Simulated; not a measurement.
**Computed properties of CdSe (rocksalt)**

All numbers come from an electronic-structure code. All values are calculated for a non-magnetic cell, which may be hypothetical.

Structure: CdSe (rocksalt), at its r2SCAN minimum. Space group Fm-3m (No. 225), cubic; conventional cell a = 5.686 Å, 22.98 Å³ an atom. Around Cd lie 6 Se at 2.84 Å; around Se lie 6 Cd at 2.84 Å.

Relaxed lattice by functional, symmetry kept:

| functional | k mesh | a (Å) | volume (Å³/atom) |
| --- | --- | --- | --- |
| PBE | 8×8×8 | 5.738 | 23.61 |
| r2SCAN | 8×8×8 | 5.686 | 22.98 |
| PBEsol | 8×8×8 | 5.628 | 22.28 |
| LDA | 8×8×8 | 5.566 | 21.55 |
| HSE06 | 6×6×6 | 5.688 | 23.00 |

Gaps on the r2SCAN cell, each the least over its mesh and the special points:
```csv
level,k mesh,gap (eV),kind,edges,least direct gap (eV),rough cost
LDA,8×8×8,none (overlap 0.68),–,–,–,2.2 core-seconds
PBE,8×8×8,none (overlap 0.44),–,–,–,3 core-seconds
PBE+SOC,8×8×8,none (overlap 0.52),–,–,–,14 core-seconds
r2SCAN,8×8×8,0.03,indirect,K–Γ (0.50) → X,1.53,5 core-seconds
HSE06,6×6×6,0.35,indirect,K–Γ (0.50) → X,1.80,2.3 core-minutes
HSE06+SOC,4×4×4,0.26,indirect,L → X,1.65,4 core-minutes
```
All runs use a smearing of 0.02 eV.
Wave cutoffs: 420 eV, 500 eV (r2SCAN).
Points off the special ones are mesh points or PBE's searched band edges, reused at the other levels.
Costs come from shared machines and give only the order; PBE's includes the band path. The runs had 2 threads of Arm Neoverse V1, on a shared host.

With HSE06 the valence top lies at K–Γ (0.50 of the way from K) and the conduction bottom at X, 0.35 eV higher; the smallest vertical gap, at Γ, is 1.80 eV. With PBE+SOC the bands overlap by 0.52 eV (counted from 1, band 36 peaks at L and band 37 bottoms out at X): no gap.

The levels disagree on the kind of gap: indirect with r2SCAN, HSE06, HSE06+SOC; no gap with LDA, PBE, PBE+SOC.

Only the levels marked +SOC include spin-orbit coupling.

Overlapping bands make a metal at that level, for which these meshes are coarse; small forces, stresses and energy differences are uncertain.

The meshes of the hybrids are coarse, so their gaps aren't converged to the digits shown.
